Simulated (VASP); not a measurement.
Input of a VASP 6.6.1 run:

The input INCAR:

```
SYSTEM = InAs
PREC = Accurate ; ENCUT = 520
EDIFF = 1E-7 ; ISMEAR = 0
SIGMA = 0.02 ; LREAL = .False.
LASPH = .True. ; NELM = 60
ALGO = Normal ; ISIF = 2
LWAVE = .False. ; LCHARG = .True.
GGA = CA ; LVHAR = .True.
```

KPOINTS

```
Automatic mesh
0
Gamma
  7 5 7
  0 0 0
```

The input POSCAR:

```
InAs                                    
1.0
    4.3290250800      0.0000000000      0.0000000000
    0.0000000000      6.1221659800      0.0000000000
    0.0000000000      0.0000000000      4.2215235511
  In              As            
     2     2
Direct
     0.0000000000000000    0.9978844890926889    0.0000000000000000
     0.5000000000000000    0.4978844890926889    0.5000000000000000
     0.0000000000000000    0.2521155109073111    0.5000000000000000
     0.5000000000000000    0.7521155109073111    0.0000000000000000
```

Potentials or basis: VASP PAW LDA potentials, release 64 (In_d, As).

Launch:

```console
$ cat potpaw_LDA.64/In_d/POTCAR potpaw_LDA.64/As/POTCAR > POTCAR
$ mpirun -np 1 vasp_std > vasp.out
```

Problem. What does it give for the band gap on the k mesh?

Solution. 0.07 eV.

Problem. What does it give for the pressure?

Solution. -1.1 GPa.

Stress tensor (GPa, compression positive):
```
-1.86  0.00  0.00
 0.00 -1.49  0.00
 0.00  0.00 -0.04
```

Caveat: spin-orbit coupling is left out, which moves the levels of the heavy elements; an odd mesh through Γ misses points on the zone boundary, where band edges often lie.

Run time: the VASP run behind this (4 atoms in its input) needed 56 s of wall time on one MPI rank of Intel Xeon Platinum 8488C (Sapphire Rapids). The host was shared with other jobs, which can slow a run.
